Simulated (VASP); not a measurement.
# SiMo3 (Pm-3m) in VASP: relaxation of cell and atoms with PBE

Aim: the relaxation of cell and atoms of SiMo3 with PBE.

Everything below comes from runs of VASP 6.6.1. Logs are shortened: lines on timing, memory, paths and dates and some standing lists are left out, and cuts for length are marked.

### Step 1. The crystal as given

It takes space group Pm-3m (No. 221, cubic). Conventional cell: a = 4.054 Å, b = 4.054 Å, c = 4.054 Å, α = 90.00°, β = 90.00°, γ = 90.00°. Around Si (site symmetry m-3m) lie 12 Mo at 2.87 Å. Around Mo (site symmetry 4/mmm) lie 4 Si at 2.87 Å and 8 Mo at 2.87 Å.

The cell was built by a generator and needn't be a form met in nature.

### Step 2. Relaxation of cell and atoms, PBE

Contents of INCAR:

```
SYSTEM = SiMo3
PREC = Normal
ENCUT = 520
EDIFF = 1E-4
ISMEAR = 0
SIGMA = 0.15
LREAL = .FALSE.
LASPH = .TRUE.
NELM = 60
ALGO = Fast
ISIF = 3
LWAVE = .FALSE.
LCHARG = .FALSE.
GGA = PE
IBRION = 2
NSW = 24
EDIFFG = -0.08
```

Contents of KPOINTS:

```
regular mesh
0
G
  5 5 5
  0 0 0
```

Contents of POSCAR:

```
SiMo3
1.0
    4.0538163600      0.0000000000      0.0000000000
    0.0000000000      4.0538163600      0.0000000000
    0.0000000000      0.0000000000      4.0538163600
Si Mo
1 3
Direct
    0.0000000000      0.0000000000      0.0000000000
    0.0000000000      0.5000000000      0.5000000000
    0.5000000000      0.0000000000      0.5000000000
    0.5000000000      0.5000000000      0.0000000000
```

Potentials or basis: VASP PAW PBE potentials, release 64 (Si, Mo_sv).

On the command line:

```sh
cat potpaw_PBE.64/Si/POTCAR potpaw_PBE.64/Mo_sv/POTCAR > POTCAR
mpirun -np 1 vasp_std > vasp.out
```

OUTCAR:

```text
SYSTEM = SiMo3
   PREC = Normal
   ENCUT = 520
   EDIFF = 1E-4
   ISMEAR = 0
   LREAL = .FALSE.
   LASPH = .TRUE.
   NELM = 60
   ISIF = 3
   GGA = PE
   IBRION = 2
   NSW = 24
   EDIFFG = -0.08

 ion  position               nearest neighbor table
   1  0.000  0.000  0.000-   2 2.87   3 2.87   4 2.87   2 2.87   3 2.87   2 2.87   4 2.87   2 2.87
                             3 2.87   4 2.87   3 2.87   4 2.87
   2  0.000  0.500  0.500-   1 2.87   3 2.87   4 2.87   1 2.87   4 2.87   1 2.87   3 2.87   1 2.87
                             3 2.87   4 2.87   4 2.87   3 2.87
   3  0.500  0.000  0.500-   1 2.87   2 2.87   4 2.87   1 2.87   4 2.87   2 2.87   4 2.87   4 2.87
                             1 2.87   2 2.87   1 2.87   2 2.87
   4  0.500  0.500  0.000-   1 2.87   2 2.87   3 2.87   2 2.87   3 2.87   1 2.87   3 2.87   3 2.87
                             1 2.87   2 2.87   2 2.87   1 2.87

  LATTYP: Found a simple cubic cell.
 ALAT       =     4.0538163600

  Lattice vectors:

 A1 = (   4.0538163600,   0.0000000000,   0.0000000000)
 A2 = (   0.0000000000,   4.0538163600,   0.0000000000)
 A3 = (   0.0000000000,   0.0000000000,   4.0538163600)

Analysis of symmetry for initial positions (statically):
=====================================================================
 Subroutine PRICEL returns:
 Original cell was already a primitive cell.

 Routine SETGRP: Setting up the symmetry group for a
 simple cubic supercell.

 Subroutine GETGRP returns: Found 48 space group operations
 (whereof 48 operations were pure point group operations)
 out of a pool of 48 trial point group operations.

The static configuration has the point symmetry O_h .

Analysis of symmetry for dynamics (positions and initial velocities):
=====================================================================
 Subroutine PRICEL returns:
 Original cell was already a primitive cell.

 Routine SETGRP: Setting up the symmetry group for a
 simple cubic supercell.

 Subroutine GETGRP returns: Found 48 space group operations
 (whereof 48 operations were pure point group operations)
 out of a pool of 48 trial point group operations.

The dynamic configuration has the point symmetry O_h .

 Subroutine INISYM returns: Found 48 space group operations
 (whereof 48 operations are pure point group operations),
 and found     1 'primitive' translations

----------------------------------------------------------------------------------------

                                     Primitive cell

  volume of cell :      66.6181

[... 69 lines left out ...]
   ISTART =      0    job   : 0-new  1-cont  2-samecut
   ICHARG =      2    charge: 1-file 2-atom 10-const
   ISPIN  =      1    spin polarized calculation?
   LNONCOLLINEAR =      F non collinear calculations
   LSORBIT =      F    spin-orbit coupling
   LASPH  =      T    aspherical Exc in radial PAW
   ENCUT  =  520.0 eV  38.22 Ry    6.18 a.u.   7.54  7.54  7.54*2*pi/ulx,y,z
   NELM   =     60;   NELMIN=  2; NELMDL= -5     # of ELM steps
   EDIFF  = 0.1E-03   stopping-criterion for ELM
   LREAL  =      F    real-space projection
   EDIFFG = -.8E-01   stopping-criterion for IOM
   NSW    =     24    number of steps for IOM
   IBRION =      2    ionic relax: 0-MD 1-quasi-New 2-CG
   NFREE  =      1    steps in history (QN), initial steepest desc. (CG)
   ISIF   =      3    stress and relaxation
   ISYM   =      2    0-nonsym 1-usesym 2-fastsym
   POTIM  = 0.5000    time-step for ionic-motion
   TEBEG  =    0.0;   TEEND  =   0.0 temperature during run
   PSTRESS=    0.0 pullay stress
   NELECT =      46.0000    total number of electrons
   NUPDOWN=      -1.0000    fix difference up-down
   EMIN   =  10.00;   EMAX   =-10.00  energy-range for DOS
   EFERMI =   0.00;   METHOD = LEGACY
   ISMEAR =     0;   SIGMA  =   0.15  broadening in eV -4-tet -1-fermi 0-gaus
   EFERMI_NEDOS =   21; number of points for ismear=-14 and -15
   IALGO  =     68    algorithm
   IMIX   =      4    mixing-type and parameters
     AMIX     =   0.40;   BMIX     =  1.00
     AMIX_MAG =   1.60;   BMIX_MAG =  1.00
  volume/ion in A,a.u.               =      16.65       112.39
  Fermi-wavevector in a.u.,A,eV,Ry     =   1.446983  2.734401 28.487324  2.093759
  Thomas-Fermi vector in A             =   2.564989
   LORBIT       =      0    0 simple, 1 ext, 2 COOP (PROOUT), +10 PAW based schemes
   GGA     = PE    functional components
   LHFCALC =     F    Hartree Fock is set to
   AEXX    =    0.0000 exact exchange contribution
   IVDW    =     0    specifies the selected vdW correction
   LEPSILON=     F    determine dielectric tensor
   LRPA    =     F    only Hartree local field effects (RPA)
 conjugate gradient relaxation of ions
 non-spin polarized calculation
 RMM-DIIS sequential band-by-band and
 Gauss-broadening in eV      SIGMA  =   0.15
  energy-cutoff  :      520.00
  volume of cell :       66.62
 maximum number of plane-waves:      1812
   NGX = 15   NGY = 15   NGZ = 15

--------------------------------------- Ionic step        1  -------------------------------------------

 number of electron      45.9999973 magnetization

 Free energy of the ion-electron system (eV)
  ---------------------------------------------------
  ext. energy  EPLUGINS =         0.00000000
  ---------------------------------------------------
  free energy    TOTEN  =       -37.73401849 eV

  energy without entropy =      -37.70382671  energy(sigma->0) =      -37.71892260

------------------------ aborting loop because EDIFF is reached ----------------------------------------

  FORCE on cell =-STRESS in cart. coord.  units (eV):
  Direction    XX          YY          ZZ          XY          YZ          ZX
  --------------------------------------------------------------------------------------
  -------------------------------------------------------------------------------------
  Total       -8.0030574     -8.0030574     -8.0030574     -0.0000000     -0.0000000      0.0000000
  in kB     -192.4749888   -192.4749888   -192.4749888     -0.0000000     -0.0000000      0.0000000
  external PRESSURE =    -192.4749888 kB  Pullay stress =       0.0000000 kB
[... 101 lines left out ...]
--------------------------------------- Ionic step        4  -------------------------------------------

 number of electron      46.0000019 magnetization

 Free energy of the ion-electron system (eV)
  ---------------------------------------------------
  ext. energy  EPLUGINS =         0.00000000
  ---------------------------------------------------
  free energy    TOTEN  =       -38.16562836 eV

  energy without entropy =      -38.13757362  energy(sigma->0) =      -38.15160099

 E-fermi :  12.4491     XC(G=0): -12.9556

 val. band max:       12.3452471324   @ k =   0.4000   0.4000   0.0000
 cond. band min:      12.4776336396   @ k =   0.4000   0.2000   0.2000
 fundamental gap:      0.1323865071
 Fermi energy:        12.4490566439

 k-point     1 :       0.0000    0.0000    0.0000
  band No.  band energies     occupation
      1     -48.8067      2.00000
      2     -48.5192      2.00000
      3     -48.5192      2.00000
      4     -23.3026      2.00000
      5     -23.3026      2.00000
      6     -23.3026      2.00000
[... 320 lines left out ...]
  FREE ENERGIE OF THE ION-ELECTRON SYSTEM (eV)
  ---------------------------------------------------
  free  energy   TOTEN  =       -38.1656283596 eV

  energy  without entropy=      -38.1375736235  energy(sigma->0) =      -38.15160099

 reached required accuracy - stopping structural energy minimisation
```

It took 29 s on 1 thread of Intel Xeon Platinum 8488C (Sapphire Rapids), shared host; peak memory 0.14 GiB.

What came out:

| Property | Result |
| --- | --- |
| Free energy | -38.1656 eV |
| Relaxed volume | 15.04 Å³/atom |
| Relaxed cell | a = 3.919 Å, b = 3.919 Å, c = 3.919 Å, α = 90.00°, β = 90.00°, γ = 90.00° |
| Space group after relaxing (to 0.05 Å) | Pm-3m (No. 221) |
| Energy gained by relaxing | 107.9 meV/atom |
| Ionic steps | 4 |
| Pressure after relaxing | -0.7 GPa |
| Band gap on the k mesh | none (metal or under the smearing width) |

Step by step:
```csv
step,energy change (eV),largest force (eV/Å),pressure (GPa),volume (Å³)
1,0.0000,0.0000,-19.25,66.62
2,1.6471,0.0000,72.15,49.13
3,-0.4293,0.0000,-1.79,60.53
4,-0.4316,0.0000,-0.66,60.17
```

Final structure:
```xyz
4
Lattice="3.9186 0.0000 0.0000 0.0000 3.9186 0.0000 0.0000 0.0000 3.9186" Properties=species:S:1:pos:R:3 pbc="T T T"
Si    0.0000    0.0000    0.0000
Mo    0.0000    1.9593    1.9593
Mo    1.9593    0.0000    1.9593
Mo    1.9593    1.9593    0.0000
```

Levels at points of the mesh, in eV from the Fermi level:
| k point | band 21 | band 22 | band 23 | band 24 | band 25 | band 26 |
| --- | --- | --- | --- | --- | --- | --- |
| (0.00, 0.00, 0.00) | -0.90 | -0.90 | 0.07 | 0.07 | 0.07 | 2.34 |

Caveat: the relaxation stopped at a loose force limit of 0.08 eV/Å, so its end isn't a converged minimum.
